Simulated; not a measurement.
# From the elastic tensor of Ag₂S to moduli and sound speeds

These are results of an electronic-structure code, DFT PBE, scalar-relativistic, plane waves, PAW, not measurements. Settings: 420 eV plane-wave cutoff, Γ-centred 6×6×6 mesh, fixed occupations. No spin polarisation.

Space group Fd-3m (No. 227), cubic, a = 10.870 Å. Ag is surrounded by 2 S at 2.35 Å; around S lie 4 Ag at 2.35 Å.

It was reached by relaxing an invented guess, and it needn't be the stable form of this composition.

Relaxed-ion constants (GPa, on the Cartesian axes of the calculation):
C11 = 21.4, C12 = 20.0, C13 = 20.0, C22 = 21.4, C23 = 20.0, C33 = 21.4, C44 = 0.7, C55 = 0.7, C66 = 0.7 GPa; the others vanish.

Density 2.563 g/cm³; 6 atoms in 321.05 Å³.

With S = C⁻¹: B_V = (C11+C22+C33+2(C12+C13+C23))/9, G_V = (C11+C22+C33−C12−C13−C23+3(C44+C55+C66))/15, 1/B_R = S11+S22+S33+2(S12+S13+S23), 15/G_R = 4(S11+S22+S33−S12−S13−S23)+3(S44+S55+S66); Hill is their mean. Then v_l = √((B+4G/3)/ρ), v_t = √(G/ρ), v_m = [(2/v_t³+1/v_l³)/3]^(−1/3) and Θ = (ħ/k_B)·v_m·(6π²n/V)^(1/3) for n atoms in the volume V; E = 9BG/(3B+G), ν = (3B−2G)/(2(3B+G)) and A^U = 5G_V/G_R + B_V/B_R − 6.

```json
{"Bulk modulus, Voigt / Reuss / Hill": "20.5 / 20.5 / 20.5 GPa", "Shear modulus, Voigt / Reuss / Hill": "0.7 / 0.7 / 0.7 GPa", "Young's modulus": "2 GPa", "Poisson ratio": "0.483", "Pugh ratio B/G": "28.55 (over 1.75, the rule of thumb for ductile)", "Universal anisotropy index": "0.00", "Longitudinal and transverse sound speeds": "2891 and 529 m/s", "Debye temperature from the mean sound speed": "48 K"}
```

The PBE elastic-constant run behind this (6 atoms in its input) took 1.8 min (wall time) on 4 threads of Arm Neoverse V1, with a peak memory of 1.1 GiB. Command: `dft run input.yaml --threads 4 --pin off --max-ram 8192MiB --backend cpu --events-out ev --progress --plain --runs-dir out`. The host was shared, so the time is rough. The program was a development build.
